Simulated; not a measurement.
## Coordination and ¹⁷O quadrupole coupling in Ba3V2O8

Cell: a COD entry, ions relaxed with PBE at fixed cell.

```cif
data_Ba3V2O8
_symmetry_space_group_name_H-M 'R-3m:H'
_symmetry_Int_Tables_number 166
_cell_length_a 5.7907
_cell_length_b 5.7907
_cell_length_c 21.3210
_cell_angle_alpha 90.000
_cell_angle_beta 90.000
_cell_angle_gamma 120.000
loop_
_atom_site_label
_atom_site_type_symbol
_atom_site_symmetry_multiplicity
_atom_site_Wyckoff_symbol
_atom_site_fract_x
_atom_site_fract_y
_atom_site_fract_z
Ba1 Ba 3 a 0.0000 0.0000 0.0000
Ba2 Ba 6 c 0.0000 0.0000 0.2053
V V 6 c 0.0000 0.0000 0.4071
O6 O 6 c 0.0000 0.0000 0.3270
O8 O 18 h 0.1619 0.8381 0.5657
```

One atom of each set is listed; the run and its k-mesh use a cell of 13 atoms with edges of 7.85, 7.85, 7.85 Å.

Level of theory: DFT, r2SCAN, plane waves and PAW, scalar-relativistic, 500 eV cutoff, Γ-centred 4×4×4 k-points, Fermi–Dirac smearing 0.02 eV.

Q(¹⁷O) = -25.58 mb.

Task: Order the O environments from the weakest to the strongest quadrupole coupling.
A. O6: 1 V at 1.71 Å; also 4 Ba at 2.60–3.35 Å
B. O8: 1 V at 1.72 Å; also 4 Ba at 2.76–2.95 Å

Result: A (0.462 MHz, η = 0.00), B (1.17 MHz, η = 0.37).

An axis of threefold or higher order runs through O6, so V_zz lies along it and η is zero. Like point charges on the first shell alone (each adding as 1/d³) would put O6 above O8: the covalent part of each bond and the atoms beyond the first shell count as well.

The largest force is 0.4 eV/Å, so the atoms aren't at the calculated equilibrium and relaxing them would move these values.

Run time: a run of the calculation behind this (13 atoms in its input) took 35 s of wall time on one thread of Intel Xeon Platinum 8488C (Sapphire Rapids). The command was `dft run input.yaml --threads 1 --pin off --max-ram 2560MiB --backend cpu --events-out ev --progress --plain --runs-dir out`. The host was shared with other jobs. The program was a development build.
